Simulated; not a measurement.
## Ge₇P: a bulk modulus from differences

The cell was found from a proposed guess, not taken from experiment.

Theory: DFT PBE, scalar-relativistic, plane waves, PAW. Cutoff 420 eV, Γ-centred 12×12×2 mesh (16-atom cell), Gaussian smearing of 0.01 eV, no spin polarisation.

```
Ge P
1.0
     4.00526    0.00000    0.00000
    -2.00263    3.46866    0.00000
     0.00000    0.00000   26.40339
Ge P
14 2
Direct
  0.00000 0.00000 0.57274
  0.33333 0.66667 0.69931
  0.00000 0.00000 0.66721
  0.33333 0.66667 0.17391
  0.66667 0.33333 0.20621
  0.66667 0.33333 0.82609
  0.33333 0.66667 0.79379
  0.00000 0.00000 0.04719
  0.33333 0.66667 0.07952
  0.00000 0.00000 0.95281
  0.66667 0.33333 0.92048
  0.00000 0.00000 0.42726
  0.66667 0.33333 0.30069
  0.00000 0.00000 0.33279
  0.66667 0.33333 0.53773
  0.33333 0.66667 0.46227
```

The cell was set to several volumes, with shape and atoms relaxed at each where symmetry leaves them free. Pressure is positive in compression, and energies count from the lowest row. No row has a gap on its mesh.

```csv
row,V (Å³/atom),P (GPa),ΔE (meV/atom)
1,20.175,10.24,77.3
2,20.863,?,?
3,21.551,4.20,16.8
4,22.238,1.89,3.9
5,22.926,0.01,0.0
6,23.614,-1.54,3.4
7,24.302,-2.48,12.5
```

**Question.** Find B = −V·ΔP/ΔV from rows 4 and 6 and from rows 1 and 3, and from the two its slope B′ and its value B0 at zero pressure.

**Answer.** Rows 4 and 6 give −(22.238 + 23.614)/2 × (-1.54 − (1.89))/(23.614 − 22.238) = 57.1 GPa at a mean pressure of 0.17 GPa. Rows 1 and 3 give −(20.175 + 21.551)/2 × (4.20 − (10.24))/(21.551 − 20.175) = 91.6 GPa at a mean pressure of 7.22 GPa. So B′ = (91.6 − 57.1)/(7.22 − (0.17)) = 4.89 and B0 = 57.1 − 4.89 × (0.17) = 56.3 GPa. A third-order Birch–Murnaghan fit to all the energies gives B0 = 56.1 GPa and B′ = 5.6.

**Question.** Estimate the pressure and energy of row 2.

**Answer.** From row 5, V0 = 22.926 × (1 + (0.01)/56.3) = 22.930 Å³/atom. Murnaghan's form P = (B0/B′)·[(V0/V)^B′ − 1] gives (56.3/4.89) × [(22.930/20.863)^4.89 − 1] = 6.76 GPa; the computed pressure is 6.95 GPa, so the estimate is off by -0.19 GPa. The work of compression from row 3, with the mean of the two pressures, gives ΔE = 16.8 + (6.76 + 4.20)/2 × (21.551 − 20.863)/160.2 × 1000 = 40.3 meV/atom (1 eV/Å³ = 160.2 GPa); the computed value is 40.6 meV/atom.

No dispersion correction is applied, so the spacing and binding between layers, chains or molecules are poorly described. The zero gap may come from the functional, which often closes small gaps, or the cell may be a true semimetal. All volumes keep the k mesh of the relaxed cell. A later test with randomly moved atoms came back to the same energy, though modes that don't fit the test's cell weren't probed.

The compound stiffens steadily under compression, and its structure suggests why. Buckled germanium layers, joined as in the diamond structure, form thick slabs capped on both faces by phosphorus. Each P atom has three Ge neighbours and a lone pair facing the next slab, with P–P contacts across the gap too long for normal single bonds. Compression probably closes this soft gap first, then works increasingly against the covalent Ge network.

The stretched side fits this picture: from row 6 to row 7 the pressure falls only from -1.54 to -2.48 GPa, a smaller change than in the preceding equal volume step. This extra softening may reflect the slabs separating, but PBE's missing long-range attraction could also contribute. It also helps explain why the fit to all energies gives a larger B′ than the differences, while B0 hardly changes.

Three bonds and a lone pair use all of phosphorus's valence electrons, so the absence of a gap is no evidence of donor doping. Without the relaxed axial ratios, the compression can't be divided between slab and gap.

Wall time of the runs with 16 atoms in the input, where recorded: PBE cell relaxation (2 runs), 48 s to 5.8 min each; PBE fixed-volume relaxation (6 runs), 3.9 to 7.3 min each. They ran on one thread of Intel Xeon 6975P-C (Granite Rapids). Launch command: `dft run input.yaml --threads 1 --pin off --max-ram 2560MiB --backend cpu --events-out ev --progress --plain --runs-dir out`. This isn't a like-for-like benchmark. The hosts were shared, and the program was a development build.
